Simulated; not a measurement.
# Energy ranking of Ba3Mg2 structures

Theory: DFT PBE, scalar-relativistic, plane waves, PAW. All cells share a 420 eV cutoff and Γ-centred k meshes spaced at most about 0.3 Å⁻¹ (about 0.25 or finer for metals, 2π included). No spin polarisation.

Formation energies are uncorrected and refer to the elements' standard structures at the same level.

These are static total energies at zero pressure. The comparison covers the computed candidates alone.

Invented guesses were relaxed alike, and ends that match in structure were merged. ΔE counts from the first row. Coordination counts all near atoms (those within 1.25 times the shortest distance at each site; a plus sign parts nearer from farther groups; a slash parts the counts of unlike sites). The ends were matched against large subsets of the Crystallography Open Database and the Materials Project, so a missing match doesn't prove that a structure is unreported.

```tsv
#	reached from	type and space group	atoms	Å³/atom	coordination	ΔE (meV/atom)	gap on mesh (eV)	in databases
1	Ga3Ni2 type (P-3m1)	P-3m1 (No. 164)	5	49.2	Ba 11/6+6, Mg 11	0	0.00	no match
2	Mn2O3 type (R-3c)	R-3c (No. 167)	10	48.7	Ba 8, Mg 1	49	0.00	no match
3	random cell	R-3m (No. 166)	5	47.7	Ba 2+8, Mg 1	60	0.00	no match
4	Ti3C2 type (P6_3/mmc)	P6_3/mmc (No. 194)	10	47.7	Ba 3+7/6+6, Mg 6+6	117	0.00	no match
```

The lowest: Space group P-3m1 (No. 164), trigonal, a = 6.131 Å, c = 7.557 Å. Ba on a site of symmetry -3m has 6 Mg at 3.69 Å and 6 Ba at 4.37 Å; Ba on a site of symmetry 3m has 1 Mg at 3.62 Å, 4 Mg at 3.85–3.93 Å and 6 Ba at 4.29–4.37 Å; Mg has 8 Ba at 3.62–3.93 Å and 3 Mg at 4.12 Å. Its energy over the elements is +0.03 eV/atom. The formation energy is too near zero to say whether this cell lies below the elements. An observed structure of this formula, if there is one, may be missing.

```cif
data_structure
_symmetry_space_group_name_H-M 'P 1'
_symmetry_Int_Tables_number 1
_cell_length_a 6.1310
_cell_length_b 6.1310
_cell_length_c 7.5568
_cell_angle_alpha 90.000
_cell_angle_beta 90.000
_cell_angle_gamma 120.000
_cell_volume 246.00
loop_
_atom_site_label
_atom_site_type_symbol
_atom_site_fract_x
_atom_site_fract_y
_atom_site_fract_z
_atom_site_occupancy
Ba1 Ba 0.00000 0.00000 0.00000 1
Ba2 Ba 0.33333 0.66667 0.66060 1
Ba3 Ba 0.66667 0.33333 0.33940 1
Mg1 Mg 0.33333 0.66667 0.14010 1
Mg2 Mg 0.66667 0.33333 0.85990 1
```

The second: Space group R-3c (No. 167), trigonal, a = 8.172 Å, c = 25.263 Å. Around Ba lie 4 Mg at 3.66–3.86 Å and 4 Ba at 4.18 Å; Mg is surrounded by 1 Mg at 2.92 Å and 6 Ba at 3.66–3.86 Å. Counting all near atoms, the first has Ba 11/6+6, Mg 11 and the second has Ba 8, Mg 1. Cells relaxed within their symmetry can be saddle points.

```
CELL_PARAMETERS angstrom
4.08588 2.35899 8.42087
-4.08588 2.35899 8.42087
0.00000 -4.71797 8.42087
ATOMIC_POSITIONS crystal
Ba 0.31268 0.75000 0.18732
Ba 0.81268 0.68732 0.25000
Ba 0.25000 0.81268 0.68732
Ba 0.75000 0.18732 0.31268
Ba 0.18732 0.31268 0.75000
Ba 0.68732 0.25000 0.81268
Mg 0.69226 0.69226 0.69226
Mg 0.19226 0.19226 0.19226
Mg 0.80774 0.80774 0.80774
Mg 0.30774 0.30774 0.30774
```

Some types were kept out of the candidates beforehand, so the set may lack a known form.
